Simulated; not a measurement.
Level of theory: DFT PBE, scalar-relativistic, plane waves, PAW. All cells share a 420 eV cutoff and Γ-centred k meshes spaced about 0.3 Å⁻¹ or finer (0.25 for metals, 2π included). No spin polarisation.

All energies are static (0 K, no zero-point motion).

Two relaxed structures of Zn₄O:

A.

```yaml
crystal:
  lattice:
    - [2.97197, 0.00000, 0.00000]
    - [-1.48598, 2.57380, 0.00000]
    - [0.00000, 0.00000, 8.83152]
  atoms:
    - { symbol: Zn, position: [0.66667, 0.33333, 0.84990] }
    - { symbol: Zn, position: [0.33333, 0.66667, 0.15010] }
    - { symbol: Zn, position: [0.33333, 0.66667, 0.61668] }
    - { symbol: Zn, position: [0.66667, 0.33333, 0.38332] }
    - { symbol: O, position: [0.00000, 0.00000, 0.00000] }
```

B.

```yaml
crystal:
  lattice:
    - [3.03970, 0.00000, 0.00000]
    - [-1.51985, 2.63246, 0.00000]
    - [0.00000, 0.00000, 9.03705]
  atoms:
    - { symbol: Zn, position: [0.00000, 0.00000, 0.01879] }
    - { symbol: Zn, position: [0.33333, 0.66667, 0.69995] }
    - { symbol: Zn, position: [0.66667, 0.33333, 0.46340] }
    - { symbol: Zn, position: [0.33333, 0.66667, 0.23631] }
    - { symbol: O, position: [0.00000, 0.00000, 0.80607] }
```

**Question.** Which form is favoured at zero pressure, and by what margin per atom?

**Answer.** B is lower, by 28 meV/atom. A has space group P-3m1 (No. 164), 13.5 Å³/atom and no gap on its mesh; B has space group P3m1 (No. 156), 14.5 Å³/atom and no gap. Counting Zn atoms around O (those within 1.25 times the shortest such distance or 1.15 times the sum of covalent radii, 1.27 where that leaves under three), A has O 6 and B has O 4. The lower one is the more open, so pressure narrows the difference. Both come from trial cells of a structure search.

The k mesh leaves some 4 meV/atom of noise in the energy of each metallic cell. Trial moments fell under 0.15 μB along the way in P-3m1 and P3m1; another start might hold them. With atoms moved at random, A and B came back.

Wall time of the runs, where recorded: PBE single point (4 runs, 5 atoms), 3.3 to 6.8 s each on one thread; PBE cell relaxation (2 runs, 5 atoms), 26 to 69 s each on one thread; PBE phonon run, 6.6 min on 3 threads. They ran on Intel Xeon 6975P-C (Granite Rapids). Launch command of the longest: `dft run input.yaml --threads 3 --pin off --max-ram 7680MiB --backend cpu --events-out ev --progress --plain --runs-dir out`. The times give a sense of scale, and aren't a controlled comparison. The hosts were shared, so the times are rough. The program was a development build.
